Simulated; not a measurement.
The calculation used an electronic-structure code, DFT PBE, scalar-relativistic, plane waves, PAW, and for the lanthanide a 4f-in-core norm-conserving potential. All cells share a 660 eV cutoff and Γ-centred k meshes spaced about 0.3 Å⁻¹ or finer (0.25 for metals, 2π included). No spin polarisation.

These are static total energies at zero pressure.

Two relaxed structures of PrBe₃Si:

A.

```
Pr Be Si
1.0
     3.75409    0.00000    0.00000
     0.00000    2.96202    3.38918
     0.00000   -2.96202    3.38918
Pr Be Si
1 3 1
Direct
  0.50000 0.03552 0.03552
  0.00000 0.18102 0.52095
  0.00000 0.52095 0.18102
  0.50000 0.46033 0.46033
  0.00000 0.66447 0.66447
```

B.

```
Pr Be Si
1.0
    -1.91134    1.91134    4.97261
     1.91134   -1.91134    4.97261
     1.91134    1.91134   -4.97261
Pr Be Si
1 3 1
Direct
  0.00000 0.00000 0.00000
  0.62069 0.62069 0.00000
  0.37931 0.37931 0.00000
  0.75000 0.25000 0.50000
  0.25000 0.75000 0.50000
```

Question: Which would you expect to be lower, and how large is the difference?

Answer: B is lower, by 121 meV/atom. A has space group Amm2 (No. 38), 15.1 Å³/atom and no gap on its mesh; B has space group I-4m2 (No. 119), 14.5 Å³/atom and no gap. Counting Be or Pr atoms around Si (for each partner element, those within 1.25 times its shortest distance or 1.15 times the sum of covalent radii, where it is the nearest in units of that sum or under 1.3; a plus sign parts groups by distance over the sum of covalent radii), A has Si 12 and B has Si 8+4. The denser one is the lower, and pressure would at first widen the difference. In A, Pr has 11 Be at 2.88–3.02 Å, 2 Si at 3.14 Å, 4 Si at 3.61 Å and 2 Pr at 3.75 Å; Be on a site of symmetry m is surrounded by 1 Be at 2.01 Å, 2 Be at 2.26 Å, 2 Si at 2.33–2.35 Å and 4 Pr at 2.99–3.02 Å; Si is surrounded by 6 Be at 2.33–2.35 Å, 2 Pr at 3.14 Å and 4 Pr at 3.61 Å; 1 more site not described. In B, Pr is surrounded by 8 Be at 2.96 Å, 4 Be at 3.14 Å, 4 Si at 3.14 Å, 2 Be at 3.77 Å and 4 Pr at 3.82 Å; Be on a site of symmetry 2mm has 2 Si at 2.30 Å, 3 Be at 2.30–2.40 Å and 4 Pr at 2.96 Å; Si has 4 Be at 2.30 Å, 4 Be at 2.70 Å and 4 Pr at 3.14 Å; 1 more site not described. Both come from trial cells of a structure search, whose lowest cell (I4mm, 14.7 Å³/atom) lies 21 meV/atom below the lower of the two.

Cells relaxed within their symmetry can be saddle points. Some candidate types were left out of the draw beforehand, so a known form may be missing.

The lanthanide is trivalent by construction, without f bands, f moments or other valences.

Timing: 3 of the runs behind this (PBE cell relaxation; inputs of 5 atoms) took 2.5 to 3.5 min of wall time each, on one thread of Arm Neoverse V1. Launch command: `dft run input.yaml --threads 1 --pin off --max-ram 2816MiB --backend cpu --events-out ev --progress --plain --runs-dir out`. The hosts were shared, and the program was a development build.
